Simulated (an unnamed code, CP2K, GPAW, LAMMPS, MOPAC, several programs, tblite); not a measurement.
**What cheap methods get right for Cd2SeS**

Aim: run Cd2SeS through methods of unlike cost and see what each gets.

Method: no spin polarisation, static lattice; gaps from single points on the cell relaxed beforehand with r²SCAN, in LAMMPS, MOPAC, tblite, CP2K, GPAW, the unnamed code (versions at each run).

1 further run of the same task is left out (set aside as unsound or not needed).

**1. The system as given**

Symmetry: R3m, No. 160, trigonal system. The conventional cell has a = 4.245 Å, b = 4.245 Å, c = 20.827 Å, α = 90.00°, β = 90.00°, γ = 120.00°. S (site symmetry 3m) has 4 Cd at 2.54 to 2.57 Å as nearest neighbours. Around Se (site symmetry 3m) lie 4 Cd at 2.63 to 2.66 Å. Around Cd (site symmetry 3m) lie 3 S at 2.57 Å and 1 Se at 2.66 Å. Cd (site symmetry 3m) has 1 S at 2.54 Å and 3 Se at 2.63 Å as nearest neighbours.

Coordinates:

```
S Se Cd
1.0
     2.12259    1.22548    6.94238
    -2.12259    1.22548    6.94238
     0.00000   -2.45095    6.94238
S Se Cd
1 1 2
Direct
  0.99932 0.99932 0.99932
  0.50086 0.50086 0.50086
  0.62838 0.62838 0.62838
  0.12144 0.12144 0.12144
```

The structure type (ordered alloy on zincblende lattice) is imposed and need not be the compound's stable one.

**Question.** The methods are CdTeZnSeHgS0.sw, PM6, PM7, GFN1-xTB (tblite), GFN2-xTB (tblite), PBE/DZVP, PBE/single-zeta, PBE/SZV, coarse PBE, GLLB-SC, PBE, r2SCAN. What gap does r2SCAN give on this cell, and which other methods (full PBE left aside) come nearest to r2SCAN and farthest in gap, volume and bulk modulus?

| quantity | value |
| --- | --- |
| r2SCAN | gap 1.14 eV, 27.09 Å³/atom, B₀ 56 GPa |
| gap: nearest and farthest of the other methods | GFN2-xTB (tblite) (+0.11 eV), PM7 (+3.96 eV) |
| volume: nearest and farthest of the other methods | CdTeZnSeHgS0.sw (-3.2 %), GFN2-xTB (tblite) (+9.2 %) |
| bulk modulus: nearest and farthest of the other methods | CdTeZnSeHgS0.sw (+3 %), PM7 (+92 %) |

Among the 9 methods compared for the gap (full PBE left aside), GFN2-xTB (tblite) is nearest to r2SCAN and PM7 farthest. Among the 6 methods compared for the volume (full PBE left aside), CdTeZnSeHgS0.sw is nearest to r2SCAN and GFN2-xTB (tblite) farthest. For the bulk modulus, of the 6 methods compared (full PBE left aside), CdTeZnSeHgS0.sw comes nearest to r2SCAN and PM7 is farthest. Classical potentials are fitted to lattice constants of common crystals, so a close volume there is built in, not predicted. A minimal basis or a coarse cutoff and mesh shifts results by its own error, so closeness to r2SCAN can be chance. Cluster runs see only the k-points that fold onto the zone centre, so their gaps can miss the band edges. GLLB-SC is compared with its derivative discontinuity added. No volume is given for PM6, PBE/single-zeta, coarse PBE, which can hide a larger miss. CPU times on this cell: r2SCAN (75 s). GFN1-xTB (tblite) disagrees with r2SCAN even on whether there is a gap. r2SCAN is a yardstick, not the truth: it usually gives gaps below the measured ones.

Hardware for the timed runs behind this: 1 to 2 threads of Arm Neoverse V1. The hosts were shared with other jobs. The unnamed code was a development build.
